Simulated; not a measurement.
# Zone-centre phonons of Be3NF3: input and output

Level of theory: DFT PBE, scalar-relativistic, plane waves, PAW.

It can be run as:
```bash
dft run input.yaml --threads 1 --pin off --backend cpu --events-out ev --progress --plain --runs-dir out  # memory cap (--max-ram) not shown
```

Input (bare energies are in eV):
```yaml
crystal:
  lattice:
    - [3.6787597836, 0.0, 0.0]
    - [0.0, 3.6787597836, 0.0]
    - [0.0, 0.0, 3.6787597836]
  atoms:
    - { symbol: Be, position: [0.0, 0.5, 0.5] }
    - { symbol: Be, position: [0.5, 0.0, 0.5] }
    - { symbol: Be, position: [0.5, 0.5, 0.0] }
    - { symbol: "N", position: [0.5, 0.5, 0.5] }
    - { symbol: F, position: [0.5, 0.0, 0.0] }
    - { symbol: F, position: [0.0, 0.5, 0.0] }
    - { symbol: F, position: [0.0, 0.0, 0.5] }
basis:
  ecutwfc: 420
kpoints:
  mp_grid: { grid: [6, 6, 6] }
hamiltonian:
  xc: pbe
scf:
  occupations: { method: fixed }
output:
  eigenvalues: true
phonons:
  method: dfpt
  dielectric: true
  rigid_motions: translations
  eigenvectors: true
```

The end of the output:
```
--- Phonons (Γ-DFPT): 5 representative perturbations + reference, on 80 of 216 k-points (Σ response iterations 17) ---
  k mesh reduced under 2 symmetry operations, with k and −k counted as one. Each operation leaves every solved perturbation unchanged. A smaller set is not considered because the run solves the response ...
  ASR residual: 3.625e-3 → 0.000e0 eV/Å²; symmetrization residual: 1.423e-6 eV/Å²
  ASR residual per site (eV/Å²): 3.63e-3 3.63e-3 3.63e-3 4.80e-5 9.63e-4 9.63e-4 9.63e-4
  Γ frequencies (cm⁻¹): -229.28 -229.28 -229.28 -199.31 -199.31 -199.31 0.00 0.00 0.00 305.31 305.31 305.31 346.54 346.54 346.54 442.38 442.38 442.38 639.67 639.67 639.67
  ε∞ (high-frequency dielectric tensor):
        3.142780    -0.000000     0.000000
        0.000000     3.142780     0.000000
        0.000000     0.000000     3.142780
  softest optical mode at Γ: -229.28 cm⁻¹; the repairs (sum rule, projections) moved no ω² at Γ by more than (10.50 cm⁻¹)²
  Born effective charges Z* (e; rows j = field, columns β = displacement):
    site 0:
         2.41135    0.00000   -0.00000
         0.00000    2.06502    0.00000
         0.00000   -0.00000    2.06502
    site 1:
         2.06502   -0.00000   -0.00000
        -0.00000    2.41135    0.00000
         0.00000   -0.00000    2.06502
    site 2:
         2.06502    0.00000   -0.00000
         0.00000    2.06502    0.00000
         0.00000   -0.00000    2.41135
    site 3:
        -2.25469    0.00000   -0.00000
        -0.00000   -2.25469    0.00000
         0.00000   -0.00000   -2.25469
    site 4:
        -0.57858   -0.00000   -0.00000
         0.00000   -1.85406    0.00000
         0.00000   -0.00000   -1.85406
    site 5:
        -1.85406   -0.00000    0.00000
         0.00000   -0.57858   -0.00000
         0.00000   -0.00000   -1.85406
    site 6:
        -1.85406    0.00000    0.00000
        -0.00000   -1.85406    0.00000
         0.00000    0.00000   -0.57858
  Z* charge neutrality: 2.917e-5 e pre-enforcement
  k-mesh period / interband length: 22.1 Å / 1.07 Å = 20.72 at k = (-0.5000, -0.5000, -0.5000), direct gap 6.543 eV — 14 or more, which is no proof of convergence
  optical modes at Γ without the LO–TO term, one row a degenerate level:
      ω (cm⁻¹) modes IR ((D/Å)²/amu)
       -229.28      3             0.0000
       -199.31      3           133.4692
        305.31      3             0.0098
        346.54      3             0.0000
        442.38      3            16.3531
        639.67      3            11.7075
  optical modes at Γ + LO–TO along q̂ = [1.0000, 0.0000, 0.0000]:
      ω (cm⁻¹) modes IR ((D/Å)²/amu)
       -229.28      3             0.0000
       -199.31      2            88.9794
        305.29      1             0.0005
        305.31      2             0.0065
        346.54      3             0.0000
        395.31      1             1.1386
        442.38      2            10.9020
        596.52      1             2.8799
        639.67      2             7.8050
        887.17      1            49.8275
  optical modes at Γ + LO–TO along q̂ = [0.0000, 1.0000, 0.0000]:
      ω (cm⁻¹) modes IR ((D/Å)²/amu)
       -229.28      3             0.0000
       -199.31      2            88.9794
        305.29      1             0.0005
        305.31      2             0.0065
        346.54      3             0.0000
        395.31      1             1.1386
        442.38      2            10.9020
        596.52      1             2.8799
        639.67      2             7.8050
        887.17      1            49.8275
  optical modes at Γ + LO–TO along q̂ = [0.0000, 0.0000, 1.0000]:
      ω (cm⁻¹) modes IR ((D/Å)²/amu)
       -229.28      3             0.0000
       -199.31      2            88.9794
        305.29      1             0.0005
        305.31      2             0.0065
        346.54      3             0.0000
        395.31      1             1.1386
        442.38      2            10.9020
        596.52      1             2.8799
        639.67      2             7.8050
        887.17      1            49.8275
```

Its imaginary modes show that this cell, built by swapping an element in a database structure, isn't a minimum of the energy.

Negative frequencies stand for imaginary ones: the cell is unstable against these modes.

Run time: the PBE phonon run behind this took 85 s on one thread (processor not recorded). The program was a development build.
